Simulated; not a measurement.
Computed with an electronic-structure code, DFT PBE, scalar-relativistic, plane waves, PAW. Cutoff 420 eV, Γ-centred meshes of about 0.25 Å⁻¹ or finer for metals and 0.3 Å⁻¹ for insulators (2π included), Gaussian smearing. No spin polarisation.

Relaxed forms of Be2SeO4:

Cell 1.

```
Be Se O
1.0
    -2.16855    2.16855    3.84712
     2.16855   -2.16855    3.84712
     2.16855    2.16855   -3.84712
Be Se O
2 1 4
Direct
  0.75000 0.25000 0.50000
  0.50000 0.50000 0.00000
  0.00000 0.00000 0.00000
  0.43851 0.36454 0.55741
  0.63546 0.19286 0.07396
  0.80714 0.88110 0.44259
  0.11890 0.56149 0.92604
```

Cell 2.

```
Be Se O
1.0
     5.70450    0.00000    0.00000
     0.00000    6.36182    0.00000
     0.00000    0.00000    4.57374
Be Se O
4 2 8
Cartesian
  1.6000 4.0764 2.2560
  4.1045 4.0764 2.2560
  1.2522 2.2854 4.5429
  4.4523 2.2854 4.5429
  0.0000 4.9642 4.4862
  2.8522 1.3976 2.1993
  4.4057 3.9274 3.9593
  1.2988 3.9274 3.9593
  0.0000 4.5785 1.6332
  0.0000 1.5207 4.2456
  4.1511 2.4344 1.6724
  1.5534 2.4344 1.6724
  2.8522 1.7833 3.9201
  2.8522 4.8411 1.9587
```

Cell 3.

```
Be Se O
1.0
     2.97202    0.00000    0.00000
    -0.25686    4.42417    0.00000
    -1.17595   -0.80609    6.51377
Be Se O
2 1 4
Direct
  0.29502 0.60912 0.65941
  0.64823 0.48620 0.32171
  0.14675 0.91566 0.07520
  0.12046 0.60759 0.22416
  0.75563 0.56709 0.56461
  0.43021 0.70147 0.89970
  0.60369 0.11288 0.25522
```

Cell 4.

```
Be Se O
1.0
     5.00634   -1.48363    0.00000
     5.00634    1.48363    0.00000
    -0.64004    0.00000    4.77808
Be Se O
2 1 4
Direct
  0.95555 0.95555 0.80897
  0.68235 0.68235 0.83918
  0.28614 0.28614 0.32839
  0.11293 0.11293 0.89859
  0.84089 0.84089 0.02158
  0.42278 0.42278 0.60517
  0.69935 0.69935 0.49812
```

Problem. Order them by Kohn–Sham gap, widest first, and say which is lowest in energy.

Solution. Gaps on the mesh: 3.50 eV for cell 3, 2.79 eV for cell 2, 1.96 eV for cell 4, 0.65 eV for cell 1. Lowest in energy is cell 3; cell 2 lies 37 meV/atom higher, cell 4 lies 81 meV/atom higher and cell 1 lies 171 meV/atom higher. The lowest form also has the widest gap. Counting O atoms around Be and Se (those within 1.25 times the shortest such distance or 1.15 times the sum of covalent radii; a plus sign parts nearer from farther groups; a slash parts the counts of unlike sites): cell 1 (I-4, 10.3 Å³/atom) has Be 4, Se 4; cell 2 (Pmn2_1, 11.9 Å³/atom) has Be 1+3, Se 3; cell 3 (P1, 12.2 Å³/atom) has Be 3/4, Se 3; cell 4 (Cm, 10.1 Å³/atom) has Be 2+2/4, Se 1+2+2.

Gaps are read on each cell's k mesh and can be smaller between its points; Kohn–Sham gaps at this level usually fall short of measured ones. No dispersion correction is applied, so the spacing and binding between layers, chains or molecules are poorly described (Pmn2_1), and this can change margins and order among such cells. With atoms moved at random, cell 4 (by 7 meV/atom) fell into a lower structure and cell 3 came back. Cell 1 and cell 2 had no clear such test and can be saddle points. Some types were kept out of the candidates beforehand, so the set may lack a known form.

Wall-clock times, where recorded: PBE cell relaxation (4 runs, 7 to 14 atoms), 3.8 to 14 min each on one thread; PBE phonon run, 7.7 min on 3 threads. They ran on Arm Neoverse N1. Launch command of the longest: `dft run input.yaml --threads 1 --pin off --max-ram 2560MiB --backend cpu --events-out ev --progress --plain --runs-dir out`. Each time covers all that its run computed. The hosts were shared, so the times are rough. The program was a development build.
